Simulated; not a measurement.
Level of theory: DFT PBE, scalar-relativistic, plane waves, PAW. All cells share a 420 eV cutoff and Γ-centred k meshes spaced at most about 0.3 Å⁻¹ (about 0.25 or finer for metals, 2π included). No spin polarisation in the final relaxations.

All energies are static (0 K, no zero-point motion).

Compare these two cells of Ge5Pt, each relaxed at this level.

A.

```xyz
6
Lattice="5.0658 0.0000 0.0000 -2.5329 4.3871 0.0000 0.0000 0.0000 5.4453" Properties=species:S:1:pos:R:3 pbc="T T T"
Ge    0.0000    2.9247    0.0000
Ge    2.5329    1.4624    0.0000
Ge    2.5329    0.0000    2.7227
Ge    1.2664    2.1935    2.7227
Ge   -1.2664    2.1935    2.7227
Pt    0.0000    0.0000    0.0000
```

B.

```xyz
6
Lattice="0.0000 3.8716 3.8716 3.8716 0.0000 3.8716 3.8716 3.8716 0.0000" Properties=species:S:1:pos:R:3 pbc="T T T"
Ge    4.8399    4.8399    4.8399
Ge    4.8399    2.9034    2.9034
Ge    2.9034    2.9034    4.8399
Ge    2.9034    4.8399    2.9034
Ge    1.9358    1.9358    1.9358
Pt    0.0000    0.0000    0.0000
```

Question: Which form is favoured at zero pressure, and by what margin per atom?

Answer: B is lower, by 10 meV/atom. A has space group P6/mmm (No. 191), 20.2 Å³/atom and no gap on its mesh; B has space group F-43m (No. 216), 19.3 Å³/atom and no gap. Counting Ge atoms around Pt (those within 1.25 times the shortest such distance or 1.15 times the sum of covalent radii; the shortest distance is added where it exceeds 1.18 times the sum of covalent radii), A has Pt 6 and B has Pt 16 from 3.2 Å. A holds Ge–Ge nets (shortest 2.53 Å); in B the shortest Ge–Ge distance is 2.74 Å, near bonding range too. Even the lower one lies +0.48 eV/atom against the reference forms of the elements (uncorrected), so neither is stable at this level. Both come from invented guesses. A third cell relaxed alike, in P-6m2, lies 0.33 eV/atom below the lower of the two.

The k mesh leaves some 4 meV/atom of noise in the energy of each metallic cell. Spin–orbit coupling, which can matter for Pt, is left out. Cells relaxed within their symmetry can be saddle points.

The two cells are close to degenerate, and the small preference for B matters less than how far both lie above the elements. These are the CaCu5 and AuBe5 arrangements, which suit a large atom in a roomy cage of smaller ones. Pt is scarcely larger than Ge, so it is poorly held. The 16 neighbours in B, starting at 3.2 Å, reflect packing rather than sixteen real bonds, and the Pt–Ge contacts in A are also stretched. Germanium pays as well, since both frameworks replace its directional tetrahedral bonding. A keeps shorter Ge–Ge links but at unfavourable angles, while B has longer, weaker ones in a denser packing. These costs probably nearly cancel.

Platinum and germanium readily form stable compounds with less germanium, so the positive energies suggest ill-suited structures and composition rather than a lack of Pt–Ge affinity. The P-6m2 cell shows how much a different arrangement can recover, yet it too remains above the elements. B's smaller volume means that moderate compression should favour it further over A.

Cost: 3 of the runs behind this (PBE cell relaxation; inputs of 6 atoms) needed 34 to 91 s of wall time each, on one thread of Intel Xeon 6975P-C (Granite Rapids). Launch command: `dft run input.yaml --threads 1 --pin off --max-ram 2560MiB --backend cpu --events-out ev --progress --plain --runs-dir out`. The hosts were shared, so the times are rough. The program was a development build.
